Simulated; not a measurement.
Level of theory: DFT PBE, scalar-relativistic, plane waves, PAW. All cells share a 420 eV cutoff and Γ-centred k meshes spaced at most about 0.3 Å⁻¹ (about 0.25 or finer for metals, 2π included). No spin polarisation in the final relaxations.

These are static total energies at zero pressure.

Two forms of CuSn2 were relaxed alike.

A.

```cif
data_structure
_symmetry_space_group_name_H-M 'P-6m2'
_symmetry_Int_Tables_number 187
_cell_length_a 3.4239
_cell_length_b 3.4239
_cell_length_c 13.4016
_cell_angle_alpha 90.000
_cell_angle_beta 90.000
_cell_angle_gamma 120.000
_cell_volume 136.06
loop_
_atom_site_label
_atom_site_type_symbol
_atom_site_symmetry_multiplicity
_atom_site_Wyckoff_symbol
_atom_site_fract_x
_atom_site_fract_y
_atom_site_fract_z
_atom_site_occupancy
Cu1 Cu 2 g 0.00000 0.00000 0.35329 1
Sn1 Sn 1 a 0.00000 0.00000 0.00000 1
Sn2 Sn 2 h 0.33333 0.66667 0.20783 1
Sn3 Sn 1 d 0.33333 0.66667 0.50000 1
```

B.

```cif
data_structure
_symmetry_space_group_name_H-M 'P-3m1'
_symmetry_Int_Tables_number 164
_cell_length_a 3.3867
_cell_length_b 3.3867
_cell_length_c 13.8053
_cell_angle_alpha 90.000
_cell_angle_beta 90.000
_cell_angle_gamma 120.000
_cell_volume 137.13
loop_
_atom_site_label
_atom_site_type_symbol
_atom_site_symmetry_multiplicity
_atom_site_Wyckoff_symbol
_atom_site_fract_x
_atom_site_fract_y
_atom_site_fract_z
_atom_site_occupancy
Cu1 Cu 2 d 0.33333 0.66667 0.44528 1
Sn1 Sn 2 d 0.33333 0.66667 0.69273 1
Sn2 Sn 2 d 0.33333 0.66667 0.09897 1
```

Question: Which is lower in energy, and by how much?

Answer: A is lower, by 7 meV/atom. A has space group P-6m2 (No. 187), 22.7 Å³/atom and no gap on its mesh; B has space group P-3m1 (No. 164), 22.9 Å³/atom and no gap. Counting all near atoms (those within 1.25 times the shortest distance at each site; a plus sign parts nearer from farther groups; a slash parts the counts of unlike sites), A has Cu 6+6, Sn 12/3+9/6+6 and B has Cu 3+3, Sn 3+6/12. Even the lower one lies +0.16 eV/atom against the reference forms of the elements (uncorrected), so neither is stable at this level. Both come from invented guesses.

For metals, differences of a few meV/atom aren't resolved. Cells relaxed within their symmetry can be saddle points.

The two cells are nearly degenerate although they bond copper quite differently. In A each Cu lies in a trigonal prism of Sn, with its Cu neighbours only at the long in-plane repeat. In B the Cu atoms form a buckled double layer with short Cu-Cu contacts, capped by Sn on both sides, so that each Cu has three close Sn neighbours on its outer side only. The 7 meV/atom between them suggests that the extra Cu-Sn contacts in A roughly offset the Cu-Cu bonding lost, so neither motif is clearly preferred.

The positive energy against the elements fits the known chemistry: the established Cu-Sn intermetallics are richer in copper than CuSn2. Copper and tin differ little in electronegativity, so charge transfer adds little cohesion. Both cells also keep close-packed-like Sn layers next to the Cu-bearing slabs, an arrangement that probably serves tin's directional p bonding less well than its elemental structures do. Two layered stackings don't rule out a better CuSn2 framework, such as the CuAl2 type adopted by several transition-metal distannides.

Of two of the runs behind this (PBE cell relaxation; inputs of 6 atoms), the shorter needed 2.2 min of wall time and the longer 2.3 min, on one thread of Intel Xeon 6975P-C (Granite Rapids). Launch command: `dft run input.yaml --threads 1 --pin off --max-ram 2560MiB --backend cpu --events-out ev --progress --plain --runs-dir out`. The hosts were shared with other jobs. The program was a development build.
